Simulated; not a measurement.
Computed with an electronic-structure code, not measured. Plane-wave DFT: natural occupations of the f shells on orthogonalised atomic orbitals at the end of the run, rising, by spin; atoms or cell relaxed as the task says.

```
cell
1.0
     0.0000    5.4709   -5.4709
     5.4709    5.4709    0.0000
     5.4709    0.0000   -5.4709
Ce O
8 15
Direct
  0.0000 0.0000 0.5000
  0.9990 0.5001 0.4986
  0.4995 0.9995 0.5004
  0.5001 0.5032 0.4976
  0.0000 0.0000 0.0000
  0.0000 0.5000 0.0000
  0.5000 0.0000 0.0000
  0.4999 0.5025 0.0003
  0.3708 0.8708 0.3877
  0.8750 0.3750 0.3750
  0.8708 0.8708 0.3877
  0.3708 0.3877 0.8708
  0.3834 0.8664 0.8664
  0.8708 0.3877 0.8708
  0.8838 0.8664 0.8664
  0.1162 0.1336 0.1336
  0.1274 0.6162 0.1262
  0.6151 0.1331 0.1327
  0.6255 0.6147 0.1297
  0.1285 0.1235 0.6170
  0.1266 0.6210 0.6289
  0.6305 0.1279 0.6085
  0.6250 0.6250 0.6250
```

Starting moments (μB): Ce number 5 1, Ce number 7 1; others 0.

| quantity | value |
| --- | --- |
| cell charge | 0 e |
| spin | collinear |
| scf start | searched state |
| lower state search | off |
| functional | PBE |
| wave cutoff | 420 eV |
| k mesh | 2, 2, 2 |
| k shift | 0, 0, 0 mesh steps |
| gaussian smearing | 0.02 eV |
| task | relax atoms |

```csv
hubbard element,hubbard shell,hubbard u eff (eV)
Ce,f,4.5
```

Q: How are the f shells occupied at the end?

A: 

```json
{"shell atom": "1", "shell element": "Ce", "shell spin": "up", "shell occupation 1 (e)": "0.03", "shell occupation 2 (e)": "0.03", "shell occupation 3 (e)": "0.03", "shell occupation 4 (e)": "0.04", "shell occupation 5 (e)": "0.05", "shell occupation 6 (e)": "0.07", "shell occupation 7 (e)": "0.14"}
{"shell atom": "1", "shell element": "Ce", "shell spin": "down", "shell occupation 1 (e)": "0.03", "shell occupation 2 (e)": "0.03", "shell occupation 3 (e)": "0.03", "shell occupation 4 (e)": "0.04", "shell occupation 5 (e)": "0.05", "shell occupation 6 (e)": "0.06", "shell occupation 7 (e)": "0.14"}
{"shell atom": "2", "shell element": "Ce", "shell spin": "up", "shell occupation 1 (e)": "0.02", "shell occupation 2 (e)": "0.03", "shell occupation 3 (e)": "0.03", "shell occupation 4 (e)": "0.03", "shell occupation 5 (e)": "0.06", "shell occupation 6 (e)": "0.08", "shell occupation 7 (e)": "0.13"}
{"shell atom": "2", "shell element": "Ce", "shell spin": "down", "shell occupation 1 (e)": "0.02", "shell occupation 2 (e)": "0.03", "shell occupation 3 (e)": "0.03", "shell occupation 4 (e)": "0.03", "shell occupation 5 (e)": "0.06", "shell occupation 6 (e)": "0.07", "shell occupation 7 (e)": "0.13"}
{"shell atom": "3", "shell element": "Ce", "shell spin": "up", "shell occupation 1 (e)": "0.02", "shell occupation 2 (e)": "0.03", "shell occupation 3 (e)": "0.03", "shell occupation 4 (e)": "0.03", "shell occupation 5 (e)": "0.06", "shell occupation 6 (e)": "0.07", "shell occupation 7 (e)": "0.13"}
{"shell atom": "3", "shell element": "Ce", "shell spin": "down", "shell occupation 1 (e)": "0.02", "shell occupation 2 (e)": "0.03", "shell occupation 3 (e)": "0.03", "shell occupation 4 (e)": "0.03", "shell occupation 5 (e)": "0.06", "shell occupation 6 (e)": "0.07", "shell occupation 7 (e)": "0.13"}
{"shell atom": "4", "shell element": "Ce", "shell spin": "up", "shell occupation 1 (e)": "0.02", "shell occupation 2 (e)": "0.03", "shell occupation 3 (e)": "0.03", "shell occupation 4 (e)": "0.03", "shell occupation 5 (e)": "0.06", "shell occupation 6 (e)": "0.08", "shell occupation 7 (e)": "0.13"}
{"shell atom": "4", "shell element": "Ce", "shell spin": "down", "shell occupation 1 (e)": "0.02", "shell occupation 2 (e)": "0.03", "shell occupation 3 (e)": "0.03", "shell occupation 4 (e)": "0.03", "shell occupation 5 (e)": "0.06", "shell occupation 6 (e)": "0.07", "shell occupation 7 (e)": "0.13"}
{"shell atom": "5", "shell element": "Ce", "shell spin": "up", "shell occupation 1 (e)": "0.01", "shell occupation 2 (e)": "0.01", "shell occupation 3 (e)": "0.01", "shell occupation 4 (e)": "0.01", "shell occupation 5 (e)": "0.01", "shell occupation 6 (e)": "0.04", "shell occupation 7 (e)": "0.98"}
{"shell atom": "5", "shell element": "Ce", "shell spin": "down", "shell occupation 1 (e)": "0.01", "shell occupation 2 (e)": "0.01", "shell occupation 3 (e)": "0.01", "shell occupation 4 (e)": "0.01", "shell occupation 5 (e)": "0.01", "shell occupation 6 (e)": "0.01", "shell occupation 7 (e)": "0.03"}
{"shell atom": "6", "shell element": "Ce", "shell spin": "up", "shell occupation 1 (e)": "0.03", "shell occupation 2 (e)": "0.03", "shell occupation 3 (e)": "0.03", "shell occupation 4 (e)": "0.04", "shell occupation 5 (e)": "0.05", "shell occupation 6 (e)": "0.07", "shell occupation 7 (e)": "0.14"}
{"shell atom": "6", "shell element": "Ce", "shell spin": "down", "shell occupation 1 (e)": "0.03", "shell occupation 2 (e)": "0.03", "shell occupation 3 (e)": "0.03", "shell occupation 4 (e)": "0.04", "shell occupation 5 (e)": "0.05", "shell occupation 6 (e)": "0.06", "shell occupation 7 (e)": "0.14"}
{"shell atom": "7", "shell element": "Ce", "shell spin": "up", "shell occupation 1 (e)": "0.01", "shell occupation 2 (e)": "0.01", "shell occupation 3 (e)": "0.01", "shell occupation 4 (e)": "0.01", "shell occupation 5 (e)": "0.01", "shell occupation 6 (e)": "0.04", "shell occupation 7 (e)": "0.98"}
{"shell atom": "7", "shell element": "Ce", "shell spin": "down", "shell occupation 1 (e)": "0.01", "shell occupation 2 (e)": "0.01", "shell occupation 3 (e)": "0.01", "shell occupation 4 (e)": "0.01", "shell occupation 5 (e)": "0.01", "shell occupation 6 (e)": "0.01", "shell occupation 7 (e)": "0.03"}
{"shell atom": "8", "shell element": "Ce", "shell spin": "up", "shell occupation 1 (e)": "0.02", "shell occupation 2 (e)": "0.03", "shell occupation 3 (e)": "0.03", "shell occupation 4 (e)": "0.03", "shell occupation 5 (e)": "0.06", "shell occupation 6 (e)": "0.07", "shell occupation 7 (e)": "0.13"}
{"shell atom": "8", "shell element": "Ce", "shell spin": "down", "shell occupation 1 (e)": "0.02", "shell occupation 2 (e)": "0.03", "shell occupation 3 (e)": "0.03", "shell occupation 4 (e)": "0.03", "shell occupation 5 (e)": "0.06", "shell occupation 6 (e)": "0.07", "shell occupation 7 (e)": "0.13"}
```

Caveats: bands were filled unevenly over the k points at some point of the run; open f or d shells may hold a state above the lowest; the supercell is small; state may not be the lowest; a known weakness of the program can leave open 4f or 5f shells on a higher state.

Timing: 5 timed runs behind this needed 2.7 s to 8.2 min of wall time each (median 8 s), on 8 threads of Intel Xeon Platinum 8259CL (Skylake/Cascade Lake). Of these: PBE+U cell relaxation (3 atoms), 4.9 s; PBE+U single point (24 atoms), 8 s; PBE phonon run, 10 s; PBE+U relaxation (23 atoms), 8.2 min. Launch command: `dft run input.yaml --threads 8 --pin off --max-ram 14336MiB --backend cpu --events-out ev --progress --plain --runs-dir out`. Each time covers all that its run computed. The hosts were shared with other jobs. The program was a development build.
